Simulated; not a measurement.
Level of theory: DFT, PBEsol, scalar-relativistic, no spin polarisation; plane waves to 420 eV with PAW datasets, Γ-centred 8×8×8 mesh, 0.05 eV Gaussian smearing. The datasets are the program's generated set soft_2.

A crystal of composition X2Ge, relaxed at this level of theory, gives this pattern between 10° and 80°.

Cu Kα1 powder pattern (kinematic, no thermal factors).
2θ (°) (relative intensity): 21.91 (5), 25.35 (61), 36.16 (100), 42.67 (3), 44.67 (19), 52.06 (18), 57.14 (1), 58.76 (26), 65.02 (38), 76.72 (12)

Q: Which lattice and cell does the pattern come from?

A: Cubic, space group Fm-3m (No. 225), a = 7.021 Å, b = 7.021 Å, c = 7.021 Å, α = 90.00°, β = 90.00°, γ = 90.00°. The line positions fix the lattice at most, not the space group, and lines under 1 % of the strongest aren't listed; this is the group of the computed cell.

The calculation on X2Ge, where X is one element, gave:

* Band gap: zero (metallic)
* Density of states at the Fermi level: about 1 states/(eV·atom)
* f electrons (orthogonalised atomic orbitals): X 0.47
* Formation energy from the elements (0 K, uncorrected): -0.24 eV/atom
* Bulk modulus (Birch–Murnaghan): 78 GPa
* Pressure derivative B0′: 3.4

Sites: X on 8c, Ge on 4a.

Q: Which element is X?
A. Ac
B. Pa
C. Ra
D. Th

A: D. X is Th, so the compound is Th2Ge.

The structure was built from a prototype; whether the compound forms in it isn't claimed.

For elements this heavy, spin–orbit coupling would shift levels and gaps; it isn't included here.

Run times: 5 of the runs behind this (PBEsol single point; inputs of 3 atoms) took 1.3 to 5.8 s of wall time each (median 1.4 s), on 4 threads of Arm Neoverse V1. Launch command: `dft run input.yaml --threads 4 --pin off --max-ram 4096MiB --backend cpu --events-out ev --progress --plain --runs-dir out`. The hosts were shared, so the times are rough. The program was a development build.
